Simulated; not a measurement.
MgPd (CsCl type) from its elements: all-electron against pseudopotential results

```
Mg Pd
1.0
     3.18862    0.00000    0.00000
     0.00000    3.18862    0.00000
     0.00000    0.00000    3.18862
Mg Pd
1 1
Cartesian
  0.0000 0.0000 0.0000
  1.5943 1.5943 1.5943
```

The cell comes from a relaxation on PAW files under the same functional, begun from a prototype that needn't be the stable phase.

Level of theory: DFT with PBE, scalar-relativistic, in the program; a Γ-centred 13×13×13 k mesh, Fermi–Dirac smearing of 0.05 eV, no spin polarisation. LAPW: all electrons, basis error target 0.5 meV/atom; PAW: frozen-core files, cutoff 420 eV.

The elements are taken as Mg hcp, Pd fcc, each relaxed on PAW files under the same functional and computed by the same method as the compound; zero-point and thermal terms are left out.

Question: What is the formation energy by LAPW, and how far do the other methods lie from it?

Answer: -0.722 eV/atom; PAW -0.5 meV/atom. The compound is bound against these elements; other compounds of the system weren't compared.

Question: Give the LAPW value for one formula unit in kJ/mol.

Answer: -0.722 eV/atom × 2 atoms × 96.485 kJ/(mol·eV) = -139.3 kJ/mol, at zero temperature and without zero-point motion.

Question: What Bader charges does the PAW density give?

Answer: Mg1 +1.53 e, Pd2 -1.53 e.

Run times: of two timed runs behind this (inputs of 2 atoms), the shorter needed 15 s of wall time and the longer 20 s, on one thread of Intel Xeon Platinum 8259CL (Skylake/Cascade Lake). Launch command: `dft run input.yaml --threads 1 --pin off --max-ram 2048MiB --backend cpu --events-out ev --progress --plain --runs-dir out`. The hosts were shared with other jobs. The program was a development build.
